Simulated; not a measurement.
## Be, omega (AlB2-type): geometry optimisation

All numbers below come from DFT, PBE, plane waves (420 eV) with PAW, scalar-relativistic.

k-point mesh 10×10×14, Fermi-Dirac smearing 0.1 eV, no spin polarisation. Cell and atoms relax.

Starting structure:

```
CELL_PARAMETERS angstrom
3.57902 0.00000 0.00000
-1.78951 3.09953 0.00000
0.00000 0.00000 2.19394
ATOMIC_POSITIONS crystal
Be 0.00000 0.00000 0.00000
Be 0.33333 0.66667 0.50000
Be 0.66667 0.33333 0.50000
```

Problem. The pressure at the start is -0.7 GPa. By how much does the volume change?

Solution. From 8.11 to 8.07 Å³ per atom, -0.5 %. The final cell has a = 3.570 Å, c = 2.193 Å (c/a = 0.614).

Problem. How much energy does the relaxation gain?

Solution. 0.1 meV per atom.

Time and hardware: the PBE relaxation behind this (3 atoms in its input) needed 7.1 s of wall time on one thread of Intel Xeon Platinum 8259CL (Skylake/Cascade Lake). The host was shared, and the program was a development build.
